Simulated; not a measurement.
## Equation of state of cobalt, bcc

Theory: DFT, BLYP, plane waves (420 eV) with PAW, scalar-relativistic. (PAW data from PBE, frozen cores regenerated.)

The cell is scaled uniformly from the relaxed one, with fractional coordinates and shape fixed. Energies are extrapolated to zero smearing, pressures are those at the given smearing. Magnetic state: spin not included. It is not the lowest magnetic state of this structure.

```json
{"V (Å³/atom)": "9.736", "E − E₀ (meV/atom)": "122.9", "P (GPa)": "35.65"}
{"V (Å³/atom)": "10.179", "E − E₀ (meV/atom)": "48.2", "P (GPa)": "20.92"}
{"V (Å³/atom)": "10.621", "E − E₀ (meV/atom)": "9.8", "P (GPa)": "9.25"}
{"V (Å³/atom)": "11.064", "E − E₀ (meV/atom)": "0.1", "P (GPa)": "0.01"}
{"V (Å³/atom)": "11.507", "E − E₀ (meV/atom)": "13.2", "P (GPa)": "-7.30"}
{"V (Å³/atom)": "11.949", "E − E₀ (meV/atom)": "44.2", "P (GPa)": "-13.09"}
{"V (Å³/atom)": "12.392", "E − E₀ (meV/atom)": "89.5", "P (GPa)": "-17.64"}
```

(1) Fit a third-order Birch-Murnaghan equation.

## Answers

(1) V₀ = 11.01 Å³/atom, B₀ = 209 GPa, B₀′ = 4.8.

Timing: 7 timed runs behind this (BLYP equation of state) took 1.1 to 1.5 s of wall time each (median 1.1 s), on 2 threads (processor not recorded). The program was a development build.
